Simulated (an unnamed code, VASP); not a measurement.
# Two plane-wave programs on Cu3O2

File INCAR:

```
PREC     = Accurate       # precision mode
ENCUT    = 520            # plane-wave cutoff, eV
EDIFF    = 1E-7           # SCF threshold, eV
ISMEAR   = 0              # smearing method
SIGMA    = 0.1            # smearing width, eV
LREAL    = False          # projectors in reciprocal space
LASPH    = True           # aspherical terms in the spheres
NELM     = 60             # most SCF steps
ALGO     = Normal         # electronic algorithm
ISIF     = 2              # what is computed and relaxed
LWAVE    = False          # write WAVECAR
LCHARG   = False          # write CHGCAR
GGA      = PE             # functional
NBANDS   = 30             # bands
```

File KPOINTS:

```
Automatic mesh
0
Gamma
  6 6 6
```

Contents of POSCAR:

```
Cu3O2
1.0
    2.9630035000      1.7106909000      2.1957922000
   -2.9630035000      1.7106909000      2.1957922000
    0.0000000000     -3.4213818000      2.1957922000
Cu O
3 2
Direct
    0.5000000000      0.0000000000      0.0000000000
    0.0000000000      0.5000000000      0.0000000000
    0.0000000000      0.0000000000      0.5000000000
    0.2629700000      0.2629700000      0.2629700000
    0.7370300000      0.7370300000      0.7370300000
```

Input for the unnamed code:

```yaml
crystal:
  lattice:
    - [2.9630035, 1.7106909, 2.1957922]
    - [-2.9630035, 1.7106909, 2.1957922]
    - [0.0, -3.4213818, 2.1957922]
  atoms:
    - { symbol: Cu, position: [0.5, 0.0, 0.0] }
    - { symbol: Cu, position: [0.0, 0.5, 0.0] }
    - { symbol: Cu, position: [0.0, 0.0, 0.5] }
    - { symbol: O, position: [0.26297, 0.26297, 0.26297] }
    - { symbol: O, position: [0.73703, 0.73703, 0.73703] }
basis:
  ecutwfc: 420
kpoints:
  mp_grid: { grid: [6, 6, 6] }
hamiltonian:
  xc: pbe
scf:
  occupations: { method: gaussian, width: 0.1 }
  lower_state_search: "off"
output:
  forces: true
  stress: true
  eigenvalues: true
```

Alike in both runs: task single point; functional PBE; k mesh 6 × 6 × 6; occupations gaussian, width 0.1 eV; no spin polarisation.

|  | VASP | unnamed code |
| --- | --- | --- |
| version | VASP 6.6.1 | unnamed code |
| potentials or method | VASP PAW PBE potentials, release 64 (Cu, O) | scalar-relativistic, plane waves, PAW |
| plane-wave cutoff (eV) | 520 | 420 |
| valence electrons in the cell | 45 | 69 |

VASP gave:

```
gap on the k mesh at the Fermi level (eV)       : none
pressure (GPa)                                  : 0.8
largest component of the traceless stress (GPa) : 0.50
rms of the force components (eV/Å)              : 0.031
```

**Question.** What did the unnamed code give for the same quantities?

**Answer.** gap on the k mesh at the Fermi level (eV): none; pressure (GPa): 0.0; largest component of the traceless stress (GPa): 0.05; rms of the force components (eV/Å): 0.001.

Atom by atom the forces differ by 0.030 eV/Å (rms over components). A gap of «none» marks a metal or a gap that the smearing closes. The two sets of potentials don't hold the same shells in valence.

Caveats: an odd number of electrons without spin polarisation forces a metal; a magnetic or distorted state may lie lower; the run has no spin polarisation; semilocal functionals often make such compounds metallic where correlation or magnetic order opens a gap, which also shifts bond lengths.

Cost of the runs:

|  | unnamed code | VASP |
| --- | --- | --- |
| wall time | 3.6 s | not given |
| run on | 1 thread | 1 core |
| processor | Intel Xeon Platinum 8488C (Sapphire Rapids) | Intel Xeon 6975P-C (Granite Rapids) |
| launch command | `dft run input.yaml --threads 1 --pin off --max-ram 3072MiB --backend cpu --events-out ev --progress --plain --runs-dir out` | `mpirun -np 1 vasp_std > vasp.out` |

Each run was timed once on a shared host, so it is rough. A run may also have computed things that aren't shown. The unnamed code was a development build. These times show the scale of the cost.
